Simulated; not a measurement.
## Structures of TlW: which is lowest?

Plane-wave DFT with scalar-relativistic PAW potentials, cutoff 420 eV, Γ-centred meshes chosen by cell and gap, Gaussian smearing with energies taken to zero width. Every cell was relaxed (cell and atoms) in a run of its own, within the symmetry of its start. Functional: PBE.

Relaxed structures (starts from databases or built by putting these elements on another compound's sites):
A. Pm-3m, 2 atoms in the computed cell, a = 3.362 Å; sites (symmetry × multiplicity) Tl m-3m × 1, W m-3m × 1; start: built
B. P6_3/mmc, 4 atoms in the computed cell, a = 3.040 Å, c = 9.676 Å; sites (symmetry × multiplicity) Tl -3m. × 2, W -6m2 × 2; start: built
C. P-6m2, 2 atoms in the computed cell, a = 3.042 Å, c = 4.823 Å; sites (symmetry × multiplicity) Tl -6m2 × 1, W -6m2 × 1; start: built

Task: Rank them by energy. Could pressure change the order?

Result:
| structure | group | E − E(lowest) (meV/atom) | V (Å³/atom) | gap on mesh (eV) |
| --- | --- | --- | --- | --- |
| C | P-6m2 | 0.0 | 19.33 | 0.00 |
| B | P6_3/mmc | 35 | 19.36 | 0.00 |
| A | Pm-3m | 316 | 19.00 | 0.00 |

C is lowest, 35 meV/atom under B. The two lowest differ in volume by under 3 %, too little for a first-order estimate of what pressure does to that pair (other pairs aren't weighed here); with rigid cells even 3 % in favour of the higher one would need about 10 GPa. Other structures may lie lower than all of these, and vibrations aren't counted.

Spin-orbit coupling is left out, which matters for the bands of heavy elements. For Tl, Pb and Bi spin-orbit coupling shifts energies too.

Time and hardware: 3 timed runs behind this (PBE cell relaxation; inputs of 2 to 4 atoms) took 24 s to 2.5 min of wall time each, on one thread of Arm Neoverse V1. Launch command: `dft run input.yaml --threads 1 --pin off --max-ram 2560MiB --backend cpu --events-out ev --progress --plain --runs-dir out`. The hosts were shared with other jobs. The program was a development build.
